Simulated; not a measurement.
All numbers below come from an electronic-structure code, DFT PBE, scalar-relativistic, plane waves, PAW. Settings: cutoff 420 eV, Γ-centred meshes spaced at most about 0.3 Å⁻¹, and about 0.25 Å⁻¹ or finer for metals (2π included), Gaussian smearing. No spin polarisation.

These are static total energies at zero pressure.

Two relaxed structures of SiB5:

1.

Space group P-6m2 (No. 187). a = 2.831 Å, b = 2.831 Å, c = 7.363 Å, α = 90.00°, β = 90.00°, γ = 120.00°
| atom | site | symmetry | x | y | z |
| --- | --- | --- | --- | --- | --- |
| Si | 1f | -6m2 | 0.6667 | 0.3333 | 0.5000 |
| B | 2h | 3m. | 0.3333 | 0.6667 | 0.1240 |
| B | 2i | 3m. | 0.6667 | 0.3333 | 0.7768 |
| B | 1e | -6m2 | 0.6667 | 0.3333 | 0.0000 |

2.

Space group P-6m2 (No. 187). a = 2.874 Å, b = 2.874 Å, c = 6.521 Å, α = 90.00°, β = 90.00°, γ = 120.00°
```
atom  site  symmetry       x       y       z
  Si    1a      -6m2  0.0000  0.0000  0.0000
   B    2i       3m.  0.6667  0.3333  0.2487
   B    2g       3m.  0.0000  0.0000  0.3501
   B    1f      -6m2  0.6667  0.3333  0.5000
```

Question: Which would you expect to be lower, and how large is the difference?

Answer: Cell 1 is lower, by 175 meV/atom. Cell 1 has space group P-6m2 (No. 187), 8.5 Å³/atom and no gap on its mesh; cell 2 has space group P-6m2 (No. 187), 7.8 Å³/atom and no gap. Counting B atoms around Si (those within 1.25 times the shortest such distance or 1.15 times the sum of covalent radii, 1.27 where that leaves under three), cell 1 has Si 2 and cell 2 has Si 8. Cell 1 and cell 2 both hold B–B nets. The lower one is the more open, so pressure narrows the difference. Even the lower one lies +0.27 eV/atom against the reference forms of the elements (uncorrected), so neither is stable at this level. In cell 1, around Si lie 2 B at 2.04 Å; B on a site of symmetry 3m has 7 B at 1.79–1.87 Å; B on a second site of symmetry 3m is surrounded by 1 B at 1.64 Å, 3 B at 1.79 Å and 1 Si at 2.04 Å; 1 more site not described. In cell 2, around Si lie 8 B at 2.28–2.32 Å and 6 Si at 2.87 Å; B on a site of symmetry 3m is surrounded by 1 B at 1.64 Å, 3 B at 1.79 Å and 3 Si at 2.32 Å; B on a second site of symmetry 3m is surrounded by 3 B at 1.79 Å, 4 B at 1.93–1.96 Å and 1 Si at 2.28 Å; 1 more site not described. Both come from invented guesses. The lowest form computed isn't among them: it has space group C2/m (No. 12), 9.0 Å³/atom and lies 154 meV/atom below the best shown.

Cells relaxed within their symmetry can be saddle points. Some candidate types were left out of the draw beforehand, so a known form may be missing.
